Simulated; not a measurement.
Trial structure of Si₂Ge₃C₅, not yet relaxed:

```cif
data_structure
_symmetry_space_group_name_H-M 'P3m1'
_symmetry_Int_Tables_number 156
_cell_length_a 3.5034
_cell_length_b 3.5034
_cell_length_c 14.3297
_cell_angle_alpha 90.000
_cell_angle_beta 90.000
_cell_angle_gamma 120.000
_cell_volume 152.32
loop_
_atom_site_label
_atom_site_type_symbol
_atom_site_symmetry_multiplicity
_atom_site_Wyckoff_symbol
_atom_site_fract_x
_atom_site_fract_y
_atom_site_fract_z
_atom_site_occupancy
Si1 Si 1 a 0.00000 0.00000 0.80008 1
Si2 Si 1 b 0.33333 0.66667 0.59978 1
Ge1 Ge 1 a 0.00000 0.00000 0.39973 1
Ge2 Ge 1 b 0.33333 0.66667 0.00008 1
Ge3 Ge 1 c 0.66667 0.33333 0.19991 1
C1 C 1 a 0.00000 0.00000 0.95044 1
C2 C 1 c 0.66667 0.33333 0.35002 1
C3 C 1 b 0.33333 0.66667 0.15011 1
C4 C 1 a 0.00000 0.00000 0.54973 1
C5 C 1 b 0.33333 0.66667 0.75011 1
```

Computed with DFT PBE, scalar-relativistic, plane waves, PAW. Plane waves to 420 eV, a k mesh through Γ of 6×6×2 on the computed 10-atom cell and Gaussian smearing (0.10 eV); no spin polarisation.

Energies over the elements count from the elements' standard structures at the same level, with no fitted energy shifts.

Q: What does a single point on this coarse mesh give?

A: The pressure is -28.3 GPa (the mean over three directions, positive in compression), the largest force is 0.82 eV/Å, and the energy is +0.65 eV/atom against the elements. The shortest distance is 2.14 Å.

Q: Is it a good guess?

A: A rough one: relaxing gains about 0.44 eV/atom in 11 ionic steps and ends at +0.205 eV/atom on the finer mesh. The symmetry stays P3m1 (No. 156). The volume per atom shrinks by 24.4 %, from 15.2 to 11.5 Å³. The shortest distance goes from 2.14 Å (Ge–C) to 1.90 Å (Si–C). Conventional cell: a = 3.190 Å, c = 13.074 Å. Around Si on its first site lie 4 C at 1.90–1.94 Å; Ge on its first site is surrounded by 4 C at 1.96–2.01 Å; C on its first site is surrounded by 1 Si at 1.90 Å and 3 Ge at 1.97 Å; 7 more sites not described.

The last run used a 12×12×2 mesh (in the run's order of axes) for its 10-atom cell and Gaussian smearing of 0.02 eV. The reference form of C is held partly by dispersion forces, which this level lacks. The relaxation can't lower the symmetry of the start, and the grade says only how near the guess is to its own end. Symmetry constrained the relaxation, so the result can be a saddle point.

Wall times with 10 atoms in the input, where recorded: PBE single point, 19 s; PBE cell relaxation (2 runs), 2.6 to 3.2 min each. They ran on one thread of Intel Xeon at 2.5 GHz (Skylake/Cascade Lake). Launch command: `dft run input.yaml --threads 1 --pin off --max-ram 2560MiB --backend cpu --events-out ev --progress --plain --runs-dir out`. Each time covers all that its run computed. The hosts were shared, so the times are rough. The program was a development build.
